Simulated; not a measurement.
Level of theory: DFT PBE, scalar-relativistic, plane waves, PAW. All cells share a 420 eV cutoff and Γ-centred k meshes spaced about 0.3 Å⁻¹ or finer (0.25 for metals, 2π included). No spin polarisation.

These are static total energies at zero pressure.

Compare these two cells of GaSi2S2, each relaxed at this level.

A.

```xyz
5
Lattice="1.6726 0.9657 10.4497 -1.6726 0.9657 10.4497 0.0000 -1.9314 10.4497" Properties=species:S:1:pos:R:3 pbc="T T T"
Ga    0.0000    0.0000    0.0000
Si    0.0000    0.0000   19.0231
Si    0.0000    0.0000   12.3259
S     0.0000    0.0000    7.2830
S     0.0000    0.0000   24.0661
```

B.

```xyz
10
Lattice="3.6000 0.0000 0.0000 -1.8000 3.1177 0.0000 0.0000 0.0000 22.9402" Properties=species:S:1:pos:R:3 pbc="T T T"
Ga    1.8000    1.0392   20.0691
Ga    0.0000    2.0785    2.8711
Si    0.0000    2.0785    0.4566
Si    1.8000    1.0392   22.4836
Si    0.0000    2.0785    8.0709
Si    1.8000    1.0392   14.8693
S     0.0000    2.0785   18.9763
S     1.8000    1.0392    3.9639
S     1.8000    1.0392    9.3204
S     0.0000    2.0785   13.6198
```

Task: Which is lower in energy, and by how much?

Result: B is lower, by 43 meV/atom. A has space group R-3m (No. 166), 20.3 Å³/atom and no gap on its mesh; B has space group P-3m1 (No. 164), 25.7 Å³/atom and a gap of 0.66 eV. The shortest distance is 2.32 Å (Si–S) in A and 2.27 Å (Si–Si) in B. B holds Si–Si nets (shortest 2.27 Å); in A the shortest Si–Si distance is 3.35 Å. In A, around Ga lie 6 Si at 2.69 Å; Si has 3 S at 2.32 Å and 3 Ga at 2.69 Å; S has 3 Si at 2.32 Å. In B, around Ga lie 3 S at 2.35 Å and 1 Si at 2.41 Å; around Si on its first site lie 3 Si at 2.27 Å and 1 Ga at 2.41 Å; S on its first site is surrounded by 3 Ga at 2.35 Å; 2 more sites not described. Both come from trial cells of a structure search, whose lowest cell (P-3m1, 20.9 Å³/atom) lies 26 meV/atom below the lower of the two.

No dispersion correction is applied, so the spacing and binding between layers, chains or molecules are poorly described (R-3m, P-3m1), and this can change margins and order among such cells. Kohn–Sham gaps at this level usually fall short of measured ones. In R-3m an odd number of electrons in the primitive cell allows no gap without spin; a larger cell or a magnetic state could open one. With atoms moved at random, B came back. A had no clear such test and can be a saddle point. Some structure types and database cells were kept out of the candidates from the start, so a known form may be missing.

Time and hardware: 3 of the runs behind this (PBE cell relaxation; inputs of 5 to 10 atoms) needed 46 s to 3.5 min of wall time each, on one thread of AMD EPYC 7R43 (Zen 3). Launch command: `dft run input.yaml --threads 1 --pin off --max-ram 2560MiB --backend cpu --events-out ev --progress --plain --runs-dir out`. The hosts were shared with other jobs. The program was a development build.
